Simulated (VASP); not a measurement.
Set up this calculation in VASP 6.6.1, as the native input.

```
Task                   : single point
Functional             : PBE
Potentials or basis    : VASP PAW PBE potentials, release 64 (Hf_pv, S)
Cutoff                 : 520 eV
k mesh                 : 7 × 7 × 5
Occupations            : fermi-dirac, width 0.05 eV
Spin                   : no spin polarisation
Further INCAR settings : ALGO = Normal; EDIFF = 1e-07; NBANDS = 20
```

The structure of Hf2S lies in POSCAR:

```
Hf2S
1.0
    3.7249087300      0.0000000000      0.0000000000
    0.0000000000      3.7249087300      0.0000000000
    0.0000000000      0.0000000000      5.2570530500
Hf S
2 1
Direct
    0.5000000000      0.5000000000      0.0000000000
    0.5000000000      0.5000000000      0.5000000000
    0.0000000000      0.0000000000      0.5000000000
```

The cell was built by a generator and needn't be a form met in nature.

The input as run:

INCAR

```
SYSTEM = Hf2S
PREC = Accurate
ENCUT = 520
EDIFF = 1E-7
ISMEAR = -1
SIGMA = 0.05
LREAL = .False.
LASPH = .True.
NELM = 100
ALGO = Normal
ISIF = 2
LWAVE = .False.
LCHARG = .False.
GGA = PE
NBANDS = 20
```

KPOINTS

```
regular mesh
0
Gamma
  7 7 5
  0 0 0
```

Potentials or basis: VASP PAW PBE potentials, release 64 (Hf_pv, S).

The run is started by

```console
$ cat potpaw_PBE.64/Hf_pv/POTCAR potpaw_PBE.64/S/POTCAR > POTCAR
$ mpirun -np 1 vasp_std > vasp.out
```

It gave:

The pressure is -2.4 GPa and the band gap on the k mesh is none (metal or under the smearing width).

Wall time 26 s on 1 thread of Intel(R) Xeon(R) Platinum 8488C (Sapphire Rapids), on a shared host, peak memory 0.19 GiB.
